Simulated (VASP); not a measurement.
# Fe in VASP: single point with PBE

Aim: the single point of Fe with PBE.

All numbers are computed with VASP 6.6.1; they aren't measurements. Logs are shortened: lines on timing, memory, paths and dates and some standing lists are left out, and cuts for length are marked.

## Step 1: Starting point

The cell holds a slab with vacuum, 4 atoms: a = 2.831 Å, b = 2.831 Å, c = 17.247 Å, α = 90.00°, β = 90.00°, γ = 90.00°.

The slab is cut from a database's or a generator's crystal, which needn't be the stable form of the element.

## Step 2: Single point, PBE, collinear spin, typed start

File INCAR:

```
SYSTEM = Fe
ALGO = Normal ; DIPOL = 0.5 0.5 0.500
EDIFF = 1E-6 ; ENCUT = 520
GGA = PE ; IDIPOL = 3
ISIF = 2 ; ISMEAR = -1
ISPIN = 2 ; LASPH = .True.
LCHARG = .False. ; LDIPOL = .True.
LMAXMIX = 4 ; LORBIT = 11
LREAL = .False. ; LWAVE = .False.
MAGMOM = 2.5 2.5 2.5 2.5 ; NBANDS = 28
NELM = 150 ; PREC = Accurate
SIGMA = 0.1
```

File KPOINTS:

```
k-points
0
Gamma
  14 14 1
  0 0 0
```

File POSCAR:

```
Fe
1.0
    2.8313533356      0.0000000000      0.0000000000
    0.0000000000      2.8313533356      0.0000000000
    0.0000000000      0.0000000000     17.2470000000
Fe
4
Direct
    0.2500000000      0.2500000000      0.3759144744
    0.7500000000      0.7500000000      0.4566700399
    0.2500000000      0.2500000000      0.5433299680
    0.7500000000      0.7500000000      0.6240855173
```

Potentials or basis: VASP PAW PBE potentials, release 64 (Fe).

Run with:

```
$ cat potpaw_PBE.64/Fe/POTCAR > POTCAR
$ mpirun -np 1 vasp_std > vasp.out
```

OUTCAR:

```text
SYSTEM = Fe
   EDIFF = 1E-6
   ENCUT = 520
   GGA = PE
   ISIF = 2
   ISMEAR = -1
   ISPIN = 2
   LASPH = .True.
   LORBIT = 11
   LREAL = .False.
   NELM = 150
   PREC = Accurate

 ion  position               nearest neighbor table
   1  0.250  0.250  0.376-   2 2.44   2 2.44   2 2.44   2 2.44   3 2.89
   2  0.750  0.750  0.457-   1 2.44   1 2.44   1 2.44   1 2.44   3 2.50   3 2.50   3 2.50   3 2.50
                             4 2.89
   3  0.250  0.250  0.543-   4 2.44   4 2.44   4 2.44   4 2.44   2 2.50   2 2.50   2 2.50   2 2.50
                             1 2.89
   4  0.750  0.750  0.624-   3 2.44   3 2.44   3 2.44   3 2.44   2 2.89

  LATTYP: Found a simple tetragonal cell.
 ALAT       =     2.8313533356
 C/A-ratio  =     6.0914333026

  Lattice vectors:

 A1 = (   2.8313533356,   0.0000000000,   0.0000000000)
 A2 = (   0.0000000000,   2.8313533356,   0.0000000000)
 A3 = (   0.0000000000,   0.0000000000,  17.2470000000)

Analysis of symmetry for initial positions (statically):
=====================================================================
 Subroutine PRICEL returns:
 Original cell was already a primitive cell.

 Routine SETGRP: Setting up the symmetry group for a
 simple tetragonal supercell.

 Subroutine GETGRP returns: Found 16 space group operations
 (whereof  4 operations were pure point group operations)
 out of a pool of 16 trial point group operations.

The static configuration has the point symmetry C_2h.
 The point group associated with its full space group is D_4h.

Analysis of symmetry for dynamics (positions and initial velocities):
=====================================================================
 Subroutine PRICEL returns:
 Original cell was already a primitive cell.

 Routine SETGRP: Setting up the symmetry group for a
 simple tetragonal supercell.

 Subroutine GETGRP returns: Found 16 space group operations
 (whereof  4 operations were pure point group operations)
 out of a pool of 16 trial point group operations.

The dynamic configuration has the point symmetry C_2h.
 The point group associated with its full space group is D_4h.

Analysis of structural, dynamic, and magnetic symmetry:
=====================================================================
 Subroutine PRICEL returns:
 Original cell was already a primitive cell.

 Routine SETGRP: Setting up the symmetry group for a
 simple tetragonal supercell.

 Subroutine GETGRP returns: Found 16 space group operations
 (whereof  4 operations were pure point group operations)
 out of a pool of 16 trial point group operations.

The overall configuration has the point symmetry C_2h.
 The point group associated with its full space group is D_4h.

 Subroutine INISYM returns: Found 16 space group operations
 (whereof  4 operations are pure point group operations),
 and found     1 'primitive' translations

----------------------------------------------------------------------------------------

                                     Primitive cell

  volume of cell :     138.2616

  direct lattice vectors                    reciprocal lattice vectors
     2.831353336  0.000000000  0.000000000     0.353187992  0.000000000  0.000000000
     0.000000000  2.831353336  0.000000000     0.000000000  0.353187992  0.000000000
     0.000000000  0.000000000 17.247000000     0.000000000  0.000000000  0.057981098

  length of vectors
     2.831353336  2.831353336 17.247000000     0.353187992  0.353187992  0.057981098

  position of ions in fractional coordinates (direct lattice)
     0.250000000  0.250000000  0.375914474
     0.750000000  0.750000000  0.456670040
     0.250000000  0.250000000  0.543329968
     0.750000000  0.750000000  0.624085517

  ion indices of the primitive-cell ions
   primitive index   ion index
                 1           1
                 2           2
                 3           3
                 4           4

----------------------------------------------------------------------------------------

 KPOINTS: k-points

Automatic generation of k-mesh.
 Grid dimensions read from file:
 generate k-points for:   14   14    1

 Generating k-lattice:
[... 43 lines left out ...]
 [... further k-points ...]
   k-points           NKPTS =     36   k-points in BZ     NKDIM =     36   number of bands    NBANDS=     28
   number of dos      NEDOS =    301   number of ions     NIONS =      4
   total plane-waves  NPLWV =  73728
   dimension x,y,z NGX =    24 NGY =   24 NGZ =  128
   dimension x,y,z NGXF=    48 NGYF=   48 NGZF=  256
   ions per type =               4
   NGX,Y,Z   is equivalent  to a cutoff of  14.09, 14.09, 12.34 a.u.
   NGXF,Y,Z  is equivalent  to a cutoff of  28.18, 28.18, 24.68 a.u.
 SYSTEM =  Fe
   PREC   = accura    normal or accurate (medium, high low for compatibility)
   ISTART =      0    job   : 0-new  1-cont  2-samecut
   ICHARG =      2    charge: 1-file 2-atom 10-const
   ISPIN  =      2    spin polarized calculation?
   LNONCOLLINEAR =      F non collinear calculations
   LSORBIT =      F    spin-orbit coupling
   LASPH  =      T    aspherical Exc in radial PAW
   ENCUT  =  520.0 eV  38.22 Ry    6.18 a.u.   5.26  5.26 32.07*2*pi/ulx,y,z
   NELM   =    150;   NELMIN=  2; NELMDL= -5     # of ELM steps
   EDIFF  = 0.1E-05   stopping-criterion for ELM
   LREAL  =      F    real-space projection
   EDIFFG = 0.1E-04   stopping-criterion for IOM
   NSW    =      0    number of steps for IOM
   IBRION =     -1    ionic relax: 0-MD 1-quasi-New 2-CG
   NFREE  =      0    steps in history (QN), initial steepest desc. (CG)
   ISIF   =      2    stress and relaxation
   ISYM   =      2    0-nonsym 1-usesym 2-fastsym
   POTIM  = 0.5000    time-step for ionic-motion
   TEBEG  =    0.0;   TEEND  =   0.0 temperature during run
   PSTRESS=    0.0 pullay stress
   NELECT =      32.0000    total number of electrons
   NUPDOWN=      -1.0000    fix difference up-down
   EMIN   =  10.00;   EMAX   =-10.00  energy-range for DOS
   EFERMI =   0.00;   METHOD = LEGACY
   ISMEAR =    -1;   SIGMA  =   0.10  broadening in eV -4-tet -1-fermi 0-gaus
   EFERMI_NEDOS =   21; number of points for ismear=-14 and -15
   IALGO  =     38    algorithm
   IMIX   =      4    mixing-type and parameters
     AMIX     =   0.40;   BMIX     =  1.00
     AMIX_MAG =   1.60;   BMIX_MAG =  1.00
  volume/ion in A,a.u.               =      34.57       233.26
  Fermi-wavevector in a.u.,A,eV,Ry     =   1.005135  1.899429 13.745908  1.010296
  Thomas-Fermi vector in A             =   2.137795
   LORBIT       =     11    0 simple, 1 ext, 2 COOP (PROOUT), +10 PAW based schemes
   GGA     = PE    functional components
   LHFCALC =     F    Hartree Fock is set to
   AEXX    =    0.0000 exact exchange contribution
   IVDW    =     0    specifies the selected vdW correction
   LEPSILON=     F    determine dielectric tensor
   LRPA    =     F    only Hartree local field effects (RPA)
 spin polarized calculation
  energy-cutoff  :      520.00
  volume of cell :      138.26
 maximum number of plane-waves:      3753
 NGX is ok and might be reduce to    24
   NGX = 11   NGY = 11   NGZ = 65

 number of electron      32.0000013 magnetization       9.8126766

 dipolmoment           0.000000      0.000000     -0.000000 electrons x Angstroem

 number of electron      32.0000013 magnetization      10.8604483

 dipolmoment           0.000000      0.000000      0.000000 electrons x Angstroem

 Free energy of the ion-electron system (eV)
  ---------------------------------------------------
  ext. energy  EPLUGINS =         0.00000000
  ---------------------------------------------------
  free energy    TOTEN  =       -30.52332801 eV

  energy without entropy =      -30.34843272  energy(sigma->0) =      -30.43588037

 E-fermi :  -0.5041     XC(G=0):  -5.5864

 val. band max:       -0.5049105097   @ k =   0.4286   0.1429   0.0000
 cond. band min:      -0.5028493396   @ k =   0.1429   0.0714   0.0000
 fundamental gap:      0.0020611702
 Fermi energy:        -0.5041095273

 spin component 1

 k-point     1 :       0.0000    0.0000    0.0000
  band No.  band energies     occupation
      1      -8.1996      1.00000
      2      -6.2613      1.00000
      3      -5.1140      1.00000
      4      -5.0843      1.00000
      5      -4.8162      1.00000
      6      -4.4261      1.00000
[... 733 lines left out ...]
     27       6.1499      0.00000
     28       6.9344      0.00000

 [... further k-points ...]

 spin component 2

 k-point     1 :       0.0000    0.0000    0.0000
  band No.  band energies     occupation
      1      -7.9587      1.00000
      2      -5.8272      1.00000
      3      -3.6000      1.00000
      4      -3.2058      1.00000
      5      -3.0495      1.00000
      6      -2.0530      1.00000
[... 733 lines left out ...]
     27       6.4425      0.00000
     28       7.4102      0.00000

 [... further k-points ...]

------------------------ aborting loop because EDIFF is reached ----------------------------------------

 vacuum level on the upper side and lower side of the slab       (xc-potential included)        -0.107        -0.107

  FORCE on cell =-STRESS in cart. coord.  units (eV):
  Direction    XX          YY          ZZ          XY          YZ          ZX
  --------------------------------------------------------------------------------------
  -------------------------------------------------------------------------------------
  Total       -1.9262489     -1.9262489     -0.0647626      0.0000000     -0.0000000      0.0000000
  in kB      -22.3213925    -22.3213925     -0.7504701      0.0000000     -0.0000000      0.0000000
  external PRESSURE =     -15.1310850 kB  Pullay stress =       0.0000000 kB

 VOLUME and BASIS-vectors are now :
 -----------------------------------------------------------------------------
  energy-cutoff  :      520.00
  volume of cell :      138.26
      direct lattice vectors                 reciprocal lattice vectors
     2.831353336  0.000000000  0.000000000     0.353187992  0.000000000  0.000000000
     0.000000000  2.831353336  0.000000000     0.000000000  0.353187992  0.000000000
     0.000000000  0.000000000 17.247000000     0.000000000  0.000000000  0.057981098

 POSITION                                       TOTAL-FORCE (eV/Angst)
 -----------------------------------------------------------------------------------
      0.70784      0.70784      6.48340        -0.000000      0.000000      0.016121
      2.12352      2.12352      7.87619        -0.000000      0.000000     -0.006635
      0.70784      0.70784      9.37081         0.000000     -0.000000      0.006635
      2.12352      2.12352     10.76360         0.000000     -0.000000     -0.016121
 -----------------------------------------------------------------------------------
    total drift:                                0.000000      0.000000     -0.000006

  FREE ENERGIE OF THE ION-ELECTRON SYSTEM (eV)
  ---------------------------------------------------
  free  energy   TOTEN  =       -30.5233280124 eV

  energy  without entropy=      -30.3484327220  energy(sigma->0) =      -30.43588037

 vacuum level on the upper side and lower side of the slab         3.643         3.643

 total charge

# of ion       s       p       d       tot
------------------------------------------
    1        0.456   0.338   6.146   6.940
    2        0.478   0.512   6.247   7.238
    3        0.478   0.512   6.247   7.238
    4        0.456   0.338   6.146   6.940
--------------------------------------------------
tot          1.868   1.701  24.786  28.355

 magnetization (x)

# of ion       s       p       d       tot
------------------------------------------
    1        0.006  -0.008   2.918   2.915
    2       -0.016  -0.056   2.463   2.391
    3       -0.016  -0.056   2.463   2.391
    4        0.006  -0.008   2.918   2.915
--------------------------------------------------
tot         -0.019  -0.129  10.761  10.613
```

Run time: 4.5 min. Hardware: 1 thread of AMD EPYC 9R45 (Zen 5), shared host; peak memory 0.38 GiB.

Results:

* Free energy: -30.5233 eV
* Largest force: 0.016 eV/Å
* Band gap on the k mesh: none (metal or under the smearing width)
* Net moment: 10.86 μB per cell
* Site moments: Fe +2.92, +2.39 μB
* Valence electrons inside the program's atomic spheres: Fe 6.94, 7.24

Forces on the atoms (eV/Å):
```
Fe   0.000  0.000  0.016
Fe   0.000  0.000 -0.007
Fe   0.000  0.000  0.007
Fe   0.000  0.000 -0.016
```

Levels at points of the mesh, in eV from the Fermi level:
Spin up:
```csv
k point,band 19,band 20,band 21,band 22,band 23,band 24
"(0.00, 0.00, 0.00)",-1.03,-0.74,-0.61,-0.61,-0.40,1.31
"(0.50, 0.00, 0.00)",-0.22,-0.22,0.11,0.11,0.38,0.38
"(0.50, 0.50, 0.00)",-0.93,-0.93,1.70,1.70,4.83,4.83
```
Spin down:
| k point | band 7 | band 8 | band 9 | band 10 | band 11 | band 12 | band 13 | band 14 |
| --- | --- | --- | --- | --- | --- | --- | --- | --- |
| (0.00, 0.00, 0.00) | -0.24 | -0.24 | 0.07 | 0.08 | 0.08 | 0.11 | 0.23 | 0.37 |
| (0.50, 0.00, 0.00) | -0.92 | -0.92 | -0.17 | -0.17 | -0.04 | -0.04 | 0.43 | 0.43 |
| (0.50, 0.50, 0.00) | -1.64 | -1.64 | -0.91 | -0.91 | 1.26 | 1.26 | 1.35 | 1.35 |
